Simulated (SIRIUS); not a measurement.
Write the native input for SIRIUS 7.12.0 that does the following.

* Task: single point
* Functional: PBE
* Potentials or basis: all-electron FP-LAPW
* Cutoff: 187 eV
* Basis: apw+lo standard
* k mesh: 8 × 8 × 9
* Occupations: fermi-dirac, width 0.05 eV
* Spin: no spin polarisation
* Muffin tin radii: B 1.75, Zr 2.54 bohr
* Basis cutoff (gk_cutoff): 3.71 1/bohr
* Cutoff of density and potential (pw_cutoff): 20 1/bohr
* lmax of the basis: 11
* lmax of density and potential: 8
* Valence relativity: iora
* Core states: B 1s, Zr 1s2s2p3s3p3d
* Local orbitals (radial functions): B 10, Zr 13
* Reference energy of the basis: 0.29 Ha
* Smallest sphere radius times basis cutoff: 6.49
* Start of the SCF: LDA density

The system is ZrB.

```
Zr B
1.0
     3.30629    0.00000    0.00000
     0.00000    3.35484    0.00000
     0.00000    0.00000    2.94334
Zr B
1 1
Direct
  0.00000 0.50000 0.14302
  0.50000 0.00000 0.76847
```

The cell was built by a generator and needn't be a form met in nature.

The input as run:

sirius.json

```json
{
  "control": {
    "processing_unit": "cpu",
    "std_evp_solver_name": "lapack",
    "gen_evp_solver_name": "lapack",
    "verbosity": 2,
    "print_forces": true,
    "ortho_rf": true,
    "use_second_variation": true,
    "rmt_max": 3.0,
    "num_bands_to_print": 17,
    "save_wf": true
  },
  "parameters": {
    "electronic_structure_method": "full_potential_lapwlo",
    "xc_functionals": ["XC_GGA_X_PBE", "XC_GGA_C_PBE"],
    "core_relativity": "dirac",
    "valence_relativity": "iora",
    "num_fv_states": 17,
    "smearing": "fermi_dirac",
    "smearing_width": 0.0018374661,
    "pw_cutoff": 20,
    "gk_cutoff": 3.71,
    "lmax_apw": 11,
    "lmax_rho": 8,
    "lmax_pot": 8,
    "num_mag_dims": 0,
    "auto_rmt": 0,
    "ngridk": [8, 8, 9],
    "shiftk": [0, 0, 0],
    "num_dft_iter": 80,
    "energy_tol": 1e-07,
    "density_tol": 1e-05,
    "use_symmetry": true
  },
  "settings": {"tol_ne": 1e-10},
  "iterative_solver": {"type": "exact"},
  "mixer": {"type": "anderson", "beta": 0.5, "max_history": 8},
  "unit_cell": {
    "lattice_vectors": [[6.2479786013, 0.0, 0.0], [0.0, 6.3397323635, 0.0], [0.0, 0.0, 5.562111386]],
    "atom_types": ["B", "Zr"],
    "atom_files": {"B": "B.json", "Zr": "Zr.json"},
    "atoms": {"B": [[0.5, 0.0, 0.76846692]], "Zr": [[0.0, 0.5, 0.14302014]]}
  }
}
```

B.json

```json
{
  "name": "boron",
  "symbol": "B",
  "number": 5,
  "mass": 10.811,
  "rmin": 1e-06,
  "rmt": 1.75,
  "nrmt": 800,
  "rinf": 17.81,
  "core": "1s",
  "valence": [
    {"basis": [{"enu": 0.09, "dme": 0, "n": 0, "auto": 0}, {"enu": 0.09, "dme": 1, "n": 0, "auto": 0}]},
    {"l": 0, "n": 1, "basis": [{"enu": 0.1359, "dme": 0, "n": 0, "auto": 0}]},
    {"l": 1, "n": 2, "basis": [{"enu": 0.19, "dme": 0, "n": 0, "auto": 0}]},
    {"l": 2, "n": 3, "basis": [{"enu": 0.19, "dme": 0, "n": 0, "auto": 0}]},
    {"l": 3, "n": 4, "basis": [{"enu": 0.19, "dme": 0, "n": 0, "auto": 0}]}
  ],
  "lo": [
    {
      "l": 0,
      "basis": [{"enu": 0.1359, "dme": 0, "n": 0, "auto": 0}, {"enu": 0.1359, "dme": 1, "n": 0, "auto": 0}]
    },
    {
      "l": 0,
      "basis": [{"enu": 0.1359, "dme": 1, "n": 0, "auto": 0}, {"enu": 0.1359, "dme": 2, "n": 0, "auto": 0}]
    },
    {
      "l": 0,
      "basis": [{"enu": 0.1359, "dme": 0, "n": 0, "auto": 0}, {"enu": 4.0543, "dme": 0, "n": 0, "auto": 0}]
    },
    {"l": 1, "basis": [{"enu": 0.19, "dme": 0, "n": 0, "auto": 0}, {"enu": 0.19, "dme": 1, "n": 0, "auto": 0}]},
    {"l": 1, "basis": [{"enu": 0.19, "dme": 1, "n": 0, "auto": 0}, {"enu": 0.19, "dme": 2, "n": 0, "auto": 0}]},
    {"l": 1, "basis": [{"enu": 0.19, "dme": 0, "n": 0, "auto": 0}, {"enu": 4.6961, "dme": 0, "n": 0, "auto": 0}]},
    {"l": 2, "basis": [{"enu": 0.19, "dme": 0, "n": 0, "auto": 0}, {"enu": 0.19, "dme": 1, "n": 0, "auto": 0}]},
    {"l": 2, "basis": [{"enu": 0.19, "dme": 1, "n": 0, "auto": 0}, {"enu": 0.19, "dme": 2, "n": 0, "auto": 0}]},
    {"l": 2, "basis": [{"enu": 0.19, "dme": 0, "n": 0, "auto": 0}, {"enu": 5.2839, "dme": 0, "n": 0, "auto": 0}]},
    {"l": 3, "basis": [{"enu": 0.19, "dme": 0, "n": 0, "auto": 0}, {"enu": 0.19, "dme": 1, "n": 0, "auto": 0}]}
  ],
  "free_atom": [... radial grid and density of the free atom, the start of the SCF ...]
}
```

Zr.json

```json
{
  "name": "zirconium",
  "symbol": "Zr",
  "number": 40,
  "mass": 91.224,
  "rmin": 1e-06,
  "rmt": 2.54,
  "nrmt": 800,
  "rinf": 17.42,
  "core": "1s2s2p3s3p3d",
  "valence": [
    {"basis": [{"enu": 0.09, "dme": 0, "n": 0, "auto": 0}, {"enu": 0.09, "dme": 1, "n": 0, "auto": 0}]},
    {"l": 0, "n": 1, "basis": [{"enu": 0.19, "dme": 0, "n": 0, "auto": 0}]},
    {"l": 1, "n": 2, "basis": [{"enu": 0.19, "dme": 0, "n": 0, "auto": 0}]},
    {"l": 2, "n": 3, "basis": [{"enu": 0.19, "dme": 0, "n": 0, "auto": 0}]},
    {"l": 3, "n": 4, "basis": [{"enu": 0.19, "dme": 0, "n": 0, "auto": 0}]}
  ],
  "lo": [
    {"l": 0, "basis": [{"enu": 0.19, "dme": 0, "n": 0, "auto": 0}, {"enu": 0.19, "dme": 1, "n": 0, "auto": 0}]},
    {
      "l": 0,
      "basis": [{"enu": -1.6712, "dme": 0, "n": 4, "auto": 1}, {"enu": -1.6712, "dme": 1, "n": 4, "auto": 1}]
    },
    {
      "l": 0,
      "basis": [{"enu": -1.6712, "dme": 1, "n": 4, "auto": 1}, {"enu": 0.19, "dme": 0, "n": 0, "auto": 0}]
    },
    {"l": 0, "basis": [{"enu": 0.19, "dme": 0, "n": 0, "auto": 0}, {"enu": 2.67, "dme": 0, "n": 0, "auto": 0}]},
    {"l": 1, "basis": [{"enu": 0.19, "dme": 0, "n": 0, "auto": 0}, {"enu": 0.19, "dme": 1, "n": 0, "auto": 0}]},
    {
      "l": 1,
      "basis": [{"enu": -0.8659, "dme": 0, "n": 4, "auto": 1}, {"enu": -0.8659, "dme": 1, "n": 4, "auto": 1}]
    },
    {
      "l": 1,
      "basis": [{"enu": -0.8659, "dme": 1, "n": 4, "auto": 1}, {"enu": 0.19, "dme": 0, "n": 0, "auto": 0}]
    },
    {"l": 1, "basis": [{"enu": 0.19, "dme": 0, "n": 0, "auto": 0}, {"enu": 3.042, "dme": 0, "n": 0, "auto": 0}]},
    {"l": 2, "basis": [{"enu": 0.19, "dme": 0, "n": 0, "auto": 0}, {"enu": 0.19, "dme": 1, "n": 0, "auto": 0}]},
    {"l": 2, "basis": [{"enu": 0.19, "dme": 1, "n": 0, "auto": 0}, {"enu": 0.19, "dme": 2, "n": 0, "auto": 0}]},
    {"l": 2, "basis": [{"enu": 0.19, "dme": 0, "n": 0, "auto": 0}, {"enu": 2.608, "dme": 0, "n": 0, "auto": 0}]},
    {"l": 3, "basis": [{"enu": 0.19, "dme": 0, "n": 0, "auto": 0}, {"enu": 0.19, "dme": 1, "n": 0, "auto": 0}]},
    {"l": 3, "basis": [{"enu": 0.19, "dme": 0, "n": 0, "auto": 0}, {"enu": 2.887, "dme": 0, "n": 0, "auto": 0}]}
  ],
  "free_atom": [... radial grid and density of the free atom, the start of the SCF ...]
}
```

sirius_start.json

```json
{
  "control": {
    "processing_unit": "cpu",
    "std_evp_solver_name": "lapack",
    "gen_evp_solver_name": "lapack",
    "verbosity": 1,
    "print_forces": false,
    "ortho_rf": true,
    "use_second_variation": true,
    "rmt_max": 3.0,
    "num_bands_to_print": 17,
    "save_wf": false
  },
  "parameters": {
    "electronic_structure_method": "full_potential_lapwlo",
    "xc_functionals": ["XC_LDA_X", "XC_LDA_C_PW"],
    "core_relativity": "dirac",
    "valence_relativity": "iora",
    "num_fv_states": 17,
    "smearing": "fermi_dirac",
    "smearing_width": 0.0055123983,
    "pw_cutoff": 20,
    "gk_cutoff": 2.97,
    "lmax_apw": 11,
    "lmax_rho": 8,
    "lmax_pot": 8,
    "num_mag_dims": 0,
    "auto_rmt": 0,
    "ngridk": [3, 3, 4],
    "shiftk": [0, 0, 0],
    "num_dft_iter": 30,
    "energy_tol": 0.01,
    "density_tol": 0.05,
    "use_symmetry": true
  },
  "settings": {"tol_ne": 1e-10},
  "iterative_solver": {"type": "exact"},
  "mixer": {"type": "anderson", "beta": 0.5, "max_history": 8},
  "unit_cell": {
    "lattice_vectors": [[6.2479786013, 0.0, 0.0], [0.0, 6.3397323635, 0.0], [0.0, 0.0, 5.562111386]],
    "atom_types": ["B", "Zr"],
    "atom_files": {"B": "B.json", "Zr": "Zr.json"},
    "atoms": {"B": [[0.5, 0.0, 0.76846692]], "Zr": [[0.0, 0.5, 0.14302014]]}
  }
}
```

Potentials or basis: all-electron FP-LAPW, apw+lo standard.

Command:

```bash
$ OMP_NUM_THREADS=1 sirius.scf --input=sirius_start.json --output=start.json
$ OMP_NUM_THREADS=1 sirius.scf --input=sirius.json --output=output.json --task=1
```

It gave:

```
Largest force                                     : 0.212 eV/Å
Band gap on the k mesh                            : none (metal or under the smearing width)
All electrons inside the program's atomic spheres : Zr 37.79; B 3.58 (radii B 1.75, Zr 2.54 bohr)
```

Run time: 110 s on 1 thread of Arm Neoverse V1 (shared host), peak memory 0.66 GiB.
